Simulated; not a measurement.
Computed with DFT PBE, scalar-relativistic, plane waves, PAW. Settings: cutoff 420 eV, Γ-centred meshes spaced at most about 0.3 Å⁻¹, and about 0.25 Å⁻¹ or finer for metals (2π included), Gaussian smearing. No spin polarisation.

Each guess is relaxed in cell and atoms at zero pressure, on a coarse mesh first where it starts far from rest and then on a converged one. The steps can't lower the symmetry of the start, but it can rise. Energies are static (0 K, no zero-point motion).

Two unrelaxed guesses for MgCdS4:

A.

```xyz
6
Lattice="5.5563 0.0000 0.0000 -2.7781 4.8119 0.0000 0.0000 0.0000 5.0145" Properties=species:S:1:pos:R:3 pbc="T T T"
Mg    0.0000    0.0000    0.0000
Cd    0.0000    0.0000    2.5073
S     0.0000    3.2079    3.7152
S     0.0000    3.2079    1.2993
S     2.7782    1.6039    1.2993
S     2.7782    1.6039    3.7152
```

B.

```xyz
6
Lattice="5.9134 0.0000 0.0000 -2.9567 5.1211 0.0000 0.0000 0.0000 4.5808" Properties=species:S:1:pos:R:3 pbc="T T T"
Mg    0.0000    0.0000    0.0000
Cd    2.9567    1.7070    0.0000
S     0.0000    3.4141    0.0000
S     1.5123    4.2872    2.2904
S    -1.5123    4.2872    2.2904
S     0.0000    1.6678    2.2904
```

Question: Which guess leads to the lower structure, and by how much?

Answer: A ends lower, by 25 meV/atom. A: P6/mmm at 22.3 Å³/atom → P6/mmm at 24.2 Å³/atom; B: P-6m2 at 23.1 Å³/atom → P-6m2 at 21.5 Å³/atom. Counting S atoms around Cd and Mg (those within 1.25 times the shortest such distance or 1.15 times the sum of covalent radii, 1.27 where that leaves under three; the shortest distance is added where it exceeds 1.18 times the sum of covalent radii), the end of A has Mg 12 from 3.6 Å, Cd 12 from 3.4 Å and the end of B has Mg 6, Cd 15 from 3.8 Å. The end of A holds S–S pairs (shortest 1.96 Å); in the end of B the shortest S–S distance is 2.49 Å, near bonding range too. End of A. Conventional cell: a = 5.574 Å, c = 5.402 Å. Mg has 2 Cd at 2.70 Å; around Cd lie 2 Mg at 2.70 Å and 12 S at 3.36 Å; S is surrounded by 1 S at 1.96 Å, 3 S at 3.22 Å and 3 Cd at 3.36 Å. End of B. Conventional cell: a = 6.833 Å, c = 3.188 Å. Around Mg lie 6 S at 2.59 Å and 2 Mg at 3.19 Å; Cd is surrounded by 2 Cd at 3.19 Å; around S on a site of symmetry -6m2 lie 6 S at 2.49 Å; 1 more site not described.

Ends held by symmetry can be saddle points. Neither end is the lowest form computed: that has space group P4/mmm (No. 123) and lies 0.32 eV/atom below the better end. Even the lowest of the cells shown lies +0.15 eV/atom against the elements. For metals, differences of a few meV/atom aren't resolved. Some candidate types were left out of the draw beforehand, so a known form may be missing.
